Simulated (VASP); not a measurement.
# GaN in VASP: single point with PBE

Aim: the single point of GaN with PBE.

All numbers are computed with VASP 6.6.1; they aren't measurements. Logs are shortened: lines on timing, memory, paths and dates and some standing lists are left out, and cuts for length are marked.

**1. Starting point**

The cell holds a slab with vacuum, 12 atoms: a = 3.220 Å, b = 5.239 Å, c = 20.507 Å, α = 90.00°, β = 90.00°, γ = 90.00°.

The cell was built by a generator and needn't be a form met in nature.

**2. Single point, PBE**

Input file INCAR:

```
SYSTEM = GaN
PREC     = Accurate       ! precision mode
ENCUT    = 520            ! plane-wave cutoff, eV
EDIFF    = 1E-6           ! SCF threshold, eV
ISMEAR   = 0              ! smearing method
SIGMA    = 0.03           ! smearing width, eV
LREAL    = .FALSE.        ! projectors in reciprocal space
LASPH    = .TRUE.         ! aspherical terms in the spheres
NELM     = 100            ! most SCF steps
ALGO     = Fast           ! electronic algorithm
ISIF     = 2              ! what is computed and relaxed
LWAVE    = .FALSE.        ! write WAVECAR
LCHARG   = .TRUE.         ! write CHGCAR
LDIPOL   = .TRUE.       
IDIPOL   = 3            
DIPOL    = 0.5 0.5 0.500
GGA      = PE             ! functional
LELF     = .TRUE.         ! ELF
LVHAR    = .TRUE.       
LVACPOTAV= .TRUE.       
NBANDS   = 66             ! bands
```

Input file KPOINTS:

```
Automatic mesh
0
G
  8 6 1
  0 0 0
```

Input file POSCAR:

```
GaN
1.0
    3.2199497793      0.0000000000      0.0000000000
    0.0000000000      5.2387270703      0.0000000000
    0.0000000000      0.0000000000     20.5066201480
Ga N
6 6
Direct
    0.5000000000     -0.0270178844      0.3553727855
    1.0000000000      0.5069074935      0.3808377404
    1.0000000000      0.0023897662      0.4807069464
    0.5000000000      0.5023900180      0.5192913716
    0.5000000000      0.0069079339      0.6191605409
    1.0000000000      0.4729825780      0.6446256564
    0.5000000000      0.6275884728      0.3422864367
    1.0000000000      0.1320851294      0.3855253030
    1.0000000000      0.6270460325      0.4772021548
    0.5000000000      0.1270460297      0.5227961504
    0.5000000000      0.6320855306      0.6144731551
    1.0000000000      0.1275888996      0.6577119142
```

Potentials or basis: VASP PAW PBE potentials, release 64 (Ga_d, N).

On the command line:

```
$ cat potpaw_PBE.64/Ga_d/POTCAR potpaw_PBE.64/N/POTCAR > POTCAR
$ mpirun -np 1 vasp_std > vasp.out
```

OUTCAR:

```text
SYSTEM = GaN
   PREC = Accurate
   ENCUT = 520
   EDIFF = 1E-6
   ISMEAR = 0
   LREAL = .FALSE.
   LASPH = .TRUE.
   NELM = 100
   ISIF = 2
   GGA = PE

 ion  position               nearest neighbor table
   1  0.500  0.973  0.355-   7 1.83   8 1.92   8 1.92
   2  0.000  0.507  0.381-   7 1.90   7 1.90   8 1.97   9 2.07
   3  0.000  0.002  0.481-  10 1.94  10 1.94   9 1.97   8 2.07
   4  0.500  0.502  0.519-   9 1.94   9 1.94  10 1.97  11 2.07
   5  0.500  0.007  0.619-  12 1.90  12 1.90  11 1.97  10 2.07
   6  0.000  0.473  0.645-  12 1.83  11 1.92  11 1.92
   7  0.500  0.628  0.342-   1 1.83   2 1.90   2 1.90
   8  0.000  0.132  0.386-   1 1.92   1 1.92   2 1.97   3 2.07
   9  0.000  0.627  0.477-   4 1.94   4 1.94   3 1.97   2 2.07
  10  0.500  0.127  0.523-   3 1.94   3 1.94   4 1.97   5 2.07
  11  0.500  0.632  0.614-   6 1.92   6 1.92   5 1.97   4 2.07
  12  0.000  0.128  0.658-   6 1.83   5 1.90   5 1.90

  LATTYP: Found a simple orthorhombic cell.
 ALAT       =     3.2199497793
 B/A-ratio  =     1.6269592476
 C/A-ratio  =     6.3686149020

  Lattice vectors:

 A1 = (   3.2199497793,   0.0000000000,   0.0000000000)
 A2 = (   0.0000000000,   5.2387270703,   0.0000000000)
 A3 = (   0.0000000000,   0.0000000000,  20.5066201480)

Analysis of symmetry for initial positions (statically):
=====================================================================
 Subroutine PRICEL returns:
 Original cell was already a primitive cell.

 Routine SETGRP: Setting up the symmetry group for a
 simple orthorhombic supercell.

 Subroutine GETGRP returns: Found  4 space group operations
 (whereof  2 operations were pure point group operations)
 out of a pool of  8 trial point group operations.

The static configuration has the point symmetry C_1h.
 The point group associated with its full space group is C_2v.

Analysis of symmetry for dynamics (positions and initial velocities):
=====================================================================
 Subroutine PRICEL returns:
 Original cell was already a primitive cell.

 Routine SETGRP: Setting up the symmetry group for a
 simple orthorhombic supercell.

 Subroutine GETGRP returns: Found  4 space group operations
 (whereof  2 operations were pure point group operations)
 out of a pool of  8 trial point group operations.

The dynamic configuration has the point symmetry C_1h.
 The point group associated with its full space group is C_2v.

 Subroutine INISYM returns: Found  4 space group operations
 (whereof  2 operations are pure point group operations),
 and found     1 'primitive' translations

----------------------------------------------------------------------------------------

                                     Primitive cell

  volume of cell :     345.9147

  direct lattice vectors                    reciprocal lattice vectors
     3.219949779  0.000000000  0.000000000     0.310563850  0.000000000  0.000000000
     0.000000000  5.238727070  0.000000000     0.000000000  0.190886066  0.000000000
     0.000000000  0.000000000 20.506620148     0.000000000  0.000000000  0.048764740

  length of vectors
     3.219949779  5.238727070 20.506620148     0.310563850  0.190886066  0.048764740

  position of ions in fractional coordinates (direct lattice)
     0.500000000  0.972982116  0.355372786
     0.000000000  0.506907494  0.380837740
     0.000000000  0.002389766  0.480706946
     0.500000000  0.502390018  0.519291372
     0.500000000  0.006907934  0.619160541
     0.000000000  0.472982578  0.644625656
     0.500000000  0.627588473  0.342286437
     0.000000000  0.132085129  0.385525303
     0.000000000  0.627046032  0.477202155
     0.500000000  0.127046030  0.522796150
     0.500000000  0.632085531  0.614473155
     0.000000000  0.127588900  0.657711914

  ion indices of the primitive-cell ions
   primitive index   ion index
                 1           1
                 2           2
                 3           3
                 4           4
                 5           5
                 6           6
                 7           7
                 8           8
                 9           9
                10          10
                11          11
                12          12

----------------------------------------------------------------------------------------

 KPOINTS: Automatic mesh

Automatic generation of k-mesh.
 Grid dimensions read from file:
 generate k-points for:    8    6    1

 Generating k-lattice:

  Cartesian coordinates                     Fractional coordinates (reciprocal lattice)
     0.038820481  0.000000000  0.000000000     0.125000000  0.000000000  0.000000000
     0.000000000  0.031814344  0.000000000     0.000000000  0.166666667  0.000000000
     0.000000000  0.000000000  0.048764740     0.000000000  0.000000000  1.000000000

  Length of vectors
     0.038820481  0.031814344  0.048764740

  Shift w.r.t. Gamma in fractional coordinates (k-lattice)
     0.000000000  0.000000000  0.000000000

 Subroutine IBZKPT returns following result:
 ===========================================

 Found     20 irreducible k-points:

 Following reciprocal coordinates:
            Coordinates               Weight
  0.000000  0.000000  0.000000      1.000000
  0.125000  0.000000  0.000000      2.000000
  0.250000  0.000000  0.000000      2.000000
  0.375000  0.000000  0.000000      2.000000
  0.500000  0.000000  0.000000      1.000000
  0.000000  0.166667  0.000000      2.000000
[... 12 lines left out ...]
  0.375000  0.500000  0.000000      2.000000
  0.500000  0.500000  0.000000      1.000000
   k-points           NKPTS =     20   k-points in BZ     NKDIM =     20   number of bands    NBANDS=     66
   number of dos      NEDOS =    301   number of ions     NIONS =     12
   total plane-waves  NPLWV = 153600
   dimension x,y,z NGX =    24 NGY =   40 NGZ =  160
   dimension x,y,z NGXF=    48 NGYF=   80 NGZF=  320
   ions per type =               6   6
   NGX,Y,Z   is equivalent  to a cutoff of  12.39, 12.69, 12.97 a.u.
   NGXF,Y,Z  is equivalent  to a cutoff of  24.78, 25.39, 25.94 a.u.
 SYSTEM =  GaN
   PREC   = accura    normal or accurate (medium, high low for compatibility)
   ISTART =      0    job   : 0-new  1-cont  2-samecut
   ICHARG =      2    charge: 1-file 2-atom 10-const
   ISPIN  =      1    spin polarized calculation?
   LNONCOLLINEAR =      F non collinear calculations
   LSORBIT =      F    spin-orbit coupling
   LASPH  =      T    aspherical Exc in radial PAW
   ENCUT  =  520.0 eV  38.22 Ry    6.18 a.u.   5.99  9.74 38.13*2*pi/ulx,y,z
   NELM   =    100;   NELMIN=  2; NELMDL= -5     # of ELM steps
   EDIFF  = 0.1E-05   stopping-criterion for ELM
   LREAL  =      F    real-space projection
   EDIFFG = 0.1E-04   stopping-criterion for IOM
   NSW    =      0    number of steps for IOM
   IBRION =     -1    ionic relax: 0-MD 1-quasi-New 2-CG
   NFREE  =      0    steps in history (QN), initial steepest desc. (CG)
   ISIF   =      2    stress and relaxation
   ISYM   =      2    0-nonsym 1-usesym 2-fastsym
   POTIM  = 0.5000    time-step for ionic-motion
   TEBEG  =    0.0;   TEEND  =   0.0 temperature during run
   PSTRESS=    0.0 pullay stress
   NELECT =     108.0000    total number of electrons
   NUPDOWN=      -1.0000    fix difference up-down
   EMIN   =  10.00;   EMAX   =-10.00  energy-range for DOS
   EFERMI =   0.00;   METHOD = LEGACY
   ISMEAR =     0;   SIGMA  =   0.03  broadening in eV -4-tet -1-fermi 0-gaus
   EFERMI_NEDOS =   21; number of points for ismear=-14 and -15
   IALGO  =     68    algorithm
   IMIX   =      4    mixing-type and parameters
     AMIX     =   0.40;   BMIX     =  1.00
     AMIX_MAG =   1.60;   BMIX_MAG =  1.00
  volume/ion in A,a.u.               =      28.83       194.53
  Fermi-wavevector in a.u.,A,eV,Ry     =   1.110605  2.098740 16.782028  1.233444
  Thomas-Fermi vector in A             =   2.247159
   LORBIT       =      0    0 simple, 1 ext, 2 COOP (PROOUT), +10 PAW based schemes
   GGA     = PE    functional components
   LHFCALC =     F    Hartree Fock is set to
   AEXX    =    0.0000 exact exchange contribution
   IVDW    =     0    specifies the selected vdW correction
   LEPSILON=     F    determine dielectric tensor
   LRPA    =     F    only Hartree local field effects (RPA)
 non-spin polarized calculation
 RMM-DIIS sequential band-by-band and
 Gauss-broadening in eV      SIGMA  =   0.03
  energy-cutoff  :      520.00
  volume of cell :      345.91
 maximum number of plane-waves:      9372
 NGX is ok and might be reduce to    24
   NGX = 11   NGY = 19   NGZ = 77

 number of electron     108.0000039 magnetization

 dipolmoment           0.000000      0.000000      0.000937 electrons x Angstroem

 Free energy of the ion-electron system (eV)
  ---------------------------------------------------
  ext. energy  EPLUGINS =         0.00000000
  ---------------------------------------------------
  free energy    TOTEN  =       -69.74915482 eV

  energy without entropy =      -69.74915482  energy(sigma->0) =      -69.74915482

 E-fermi :  -1.1352     XC(G=0):  -5.3571

 val. band max:       -1.2947557485   @ k =   0.1250   0.0000   0.0000
 cond. band min:       0.1925528420   @ k =   0.0000   0.0000   0.0000
 fundamental gap:      1.4873085905
 Fermi energy:        -1.1352052874

 k-point     1 :       0.0000    0.0000    0.0000
  band No.  band energies     occupation
      1     -17.1372      2.00000
      2     -16.9376      2.00000
      3     -16.5002      2.00000
      4     -16.2515      2.00000
      5     -16.1412      2.00000
      6     -16.1068      2.00000
[... 58 lines left out ...]
     65       5.0799      0.00000
     66       6.8610      0.00000

 k-point     2 :       0.1250    0.0000    0.0000
  band No.  band energies     occupation
      1     -17.0461      2.00000
      2     -16.8715      2.00000
      3     -16.4508      2.00000
      4     -16.2293      2.00000
      5     -16.1228      2.00000
      6     -16.0954      2.00000
[... 1300 lines left out ...]
     65       6.5142      0.00000
     66       6.5992      0.00000

------------------------ aborting loop because EDIFF is reached ----------------------------------------

  FORCE on cell =-STRESS in cart. coord.  units (eV):
  Direction    XX          YY          ZZ          XY          YZ          ZX
  --------------------------------------------------------------------------------------
  -------------------------------------------------------------------------------------
  Total        3.1953990      2.7716090      0.0232767      0.0000000      0.0000000      0.0000000
  in kB       14.8001705     12.8372972      0.1078110      0.0000000      0.0000000      0.0000000
  external PRESSURE =       9.2484262 kB  Pullay stress =       0.0000000 kB

 VOLUME and BASIS-vectors are now :
 -----------------------------------------------------------------------------
  energy-cutoff  :      520.00
  volume of cell :      345.91
      direct lattice vectors                 reciprocal lattice vectors
     3.219949779  0.000000000  0.000000000     0.310563850  0.000000000  0.000000000
     0.000000000  5.238727070  0.000000000     0.000000000  0.190886066  0.000000000
     0.000000000  0.000000000 20.506620148     0.000000000  0.000000000  0.048764740

 POSITION                                       TOTAL-FORCE (eV/Angst)
 -----------------------------------------------------------------------------------
      1.60997      5.09719      7.28749         0.000000     -0.024961     -0.006663
      0.00000      2.65555      7.80969         0.000000      0.010487     -0.027469
      0.00000      0.01252      9.85767         0.000000     -0.001465      0.008528
      1.60997      2.63188     10.64891         0.000000     -0.001465     -0.008528
      1.60997      0.03619     12.69689         0.000000      0.010487      0.027469
      0.00000      2.47783     13.21909         0.000000     -0.024961      0.006663
      1.60997      3.28776      7.01914         0.000000      0.009827      0.013757
      0.00000      0.69196      7.90582         0.000000      0.004702     -0.009793
      0.00000      3.28492      9.78580         0.000000      0.001410      0.013984
      1.60997      0.66556     10.72078         0.000000      0.001410     -0.013984
      1.60997      3.31132     12.60077         0.000000      0.004702      0.009793
      0.00000      0.66840     13.48745         0.000000      0.009827     -0.013757
 -----------------------------------------------------------------------------------
    total drift:                                0.000000      0.001261      0.228369

  FREE ENERGIE OF THE ION-ELECTRON SYSTEM (eV)
  ---------------------------------------------------
  free  energy   TOTEN  =       -69.7491548222 eV

  energy  without entropy=      -69.7491548222  energy(sigma->0) =      -69.74915482

 vacuum level on the upper side and lower side of the slab         4.368         4.358
```

It took 10 min on 1 thread of Intel Xeon 6975P-C (Granite Rapids), shared host; peak memory 0.59 GiB.

Results:

| Property | Result |
| --- | --- |
| Free energy | -69.7492 eV |
| Largest force | 0.029 eV/Å |
| Band gap on the k mesh | 1.49 eV, indirect (least direct gap 1.54 eV) |
| Ionisation potential of the upper face | 5.66 eV |

Forces on the atoms (eV/Å):
```
Ga   0.000 -0.025 -0.007
Ga   0.000  0.010 -0.027
Ga   0.000 -0.001  0.009
Ga   0.000 -0.001 -0.009
Ga   0.000  0.010  0.027
Ga   0.000 -0.025  0.007
N    0.000  0.010  0.014
N    0.000  0.005 -0.010
N    0.000  0.001  0.014
N    0.000  0.001 -0.014
N    0.000  0.005  0.010
N    0.000  0.010 -0.014
```

A hybrid or GW would open this gap; PBE tends to underestimate it.
